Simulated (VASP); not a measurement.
# Si₂₇C₂₆: relaxation of the atoms

Si₂₇C₂₆, defect, 53 atoms in the cell. PBE; PAW potentials Si, C (PBE set).

## Input

INCAR:
```
GGA      = PE             # functional
PREC     = Normal         # precision mode
ENCUT    = 450            # plane-wave cutoff, eV
EDIFF    = 1E-6           # SCF threshold, eV
ISMEAR   = 0              # smearing method
SIGMA    = 0.02           # smearing width, eV
LREAL    = Auto         
LASPH    = T              # aspherical terms in the spheres
ALGO     = Normal         # electronic algorithm
NELM     = 100            # most SCF steps
IBRION   = 2              # ionic algorithm
NSW      = 80             # ionic steps
EDIFFG   = -0.02          # ionic threshold
ISIF     = 2              # what is computed and relaxed
NCORE    = 2            
LWAVE    = F              # write WAVECAR
LCHARG   = F              # write CHGCAR
ISPIN    = 2              # spin polarisation
MAGMOM   = 0 0 0 0 0.25 0 0 0 0 0 0.25 0 0.25 0.25 0 0 0 0 0 0 0 0 0 0 0 0 0 0 0 0 0 0 0 0 0 0 0 0 0 0 0 0 0 0 0 0 0 0 0 0 0 0 0 # initial moments
LORBIT   = 11             # projections on sites
NUPDOWN  = 1              # fixed moment
NELECT   = 211.0         
```

KPOINTS:
```
k-points
0
Gamma
  1 1 1
```

POSCAR:
```
Si27C26
1.0
    0.0000000000      6.5370000000      6.5370000000
    6.5370000000      0.0000000000      6.5370000000
    6.5370000000      6.5370000000      0.0000000000
Si C
27 26
Direct
    0.0000000000      0.0000000000      0.0000000000
    0.0000000000      0.0000000000      0.3333330000
    0.0000000000      0.0000000000      0.6666670000
    0.0000000000      0.3333330000      0.0000000000
    0.9999810000      0.3354400000      0.3297170000
    0.0000000000      0.3333330000      0.6666670000
    0.0000000000      0.6666670000      0.0000000000
    0.0000000000      0.6666670000      0.3333330000
    0.0000000000      0.6666670000      0.6666670000
    0.3333330000      0.0000000000      0.0000000000
    0.3341720000      0.0041100000      0.3330850000
    0.3333330000      0.0000000000      0.6666670000
    0.3331230000      0.3283590000      0.0041960000
    0.3389920000      0.3359410000      0.3287890000
    0.3333330000      0.3333330000      0.6666670000
    0.3333330000      0.6666670000      0.0000000000
    0.3333330000      0.6666670000      0.3333330000
    0.3333330000      0.6666670000      0.6666670000
    0.6666670000      0.0000000000      0.0000000000
    0.6666670000      0.0000000000      0.3333330000
    0.6666670000      0.0000000000      0.6666670000
    0.6666670000      0.3333330000      0.0000000000
    0.6666670000      0.3333330000      0.3333330000
    0.6666670000      0.3333330000      0.6666670000
    0.6666670000      0.6666670000      0.0000000000
    0.6666670000      0.6666670000      0.3333330000
    0.6666670000      0.6666670000      0.6666670000
    0.2500000000      0.2500000000      0.5833330000
    0.2500000000      0.2500000000      0.9166670000
    0.2500000000      0.5833330000      0.2500000000
    0.2500000000      0.5833330000      0.5833330000
    0.2500000000      0.5833330000      0.9166670000
    0.2500000000      0.9166670000      0.2500000000
    0.2500000000      0.9166670000      0.5833330000
    0.2500000000      0.9166670000      0.9166670000
    0.5833330000      0.2500000000      0.2500000000
    0.5833330000      0.2500000000      0.5833330000
    0.5833330000      0.2500000000      0.9166670000
    0.5833330000      0.5833330000      0.2500000000
    0.5833330000      0.5833330000      0.5833330000
    0.5833330000      0.5833330000      0.9166670000
    0.5833330000      0.9166670000      0.2500000000
    0.5833330000      0.9166670000      0.5833330000
    0.5833330000      0.9166670000      0.9166670000
    0.9166670000      0.2500000000      0.2500000000
    0.9166670000      0.2500000000      0.5833330000
    0.9166670000      0.2500000000      0.9166670000
    0.9166670000      0.5833330000      0.2500000000
    0.9166670000      0.5833330000      0.5833330000
    0.9166670000      0.5833330000      0.9166670000
    0.9166670000      0.9166670000      0.2500000000
    0.9166670000      0.9166670000      0.5833330000
    0.9166670000      0.9166670000      0.9166670000
```

Commands:
```
cat potpaw_PBE.64/Si/POTCAR potpaw_PBE.64/C/POTCAR > POTCAR
mpirun -np 4 vasp_gam > vasp.out
```

## Result

- Ionic steps: 17
- SCF steps in all: 116

Ionic steps:

| Step | Energy (eV) | Largest force (eV/A) | SCF steps |
|---|---|---|---|
| 1 | -390.40969 | 1.7241 | 20 |
| 2 | -390.61477 | 1.2325 | 9 |
| 3 | -390.71977 | 0.6468 | 8 |
| 4 | -390.80603 | 0.4139 | 8 |
| 5 | -390.80638 | 0.4212 | 5 |
| 6 | -390.83006 | 0.1987 | 7 |
| 7 | -390.83025 | 0.1789 | 5 |
| 8 | -390.83921 | 0.1078 | 7 |
| 9 | -390.83966 | 0.1254 | 5 |
| 10 | -390.84494 | 0.0816 | 7 |
| 11 | -390.84500 | 0.0862 | 4 |
| 12 | -390.84840 | 0.0597 | 6 |
| 13 | -390.84891 | 0.0576 | 5 |
| 14 | -390.85000 | 0.0482 | 6 |
| 15 | -390.85012 | 0.0312 | 5 |
| 16 | -390.85045 | 0.0245 | 5 |
| 17 | -390.85047 | 0.0185 | 4 |

VASP 6.6.1 took 199 s on 4 cores (Intel Xeon 6975P-C (Granite Rapids)), a shared host.
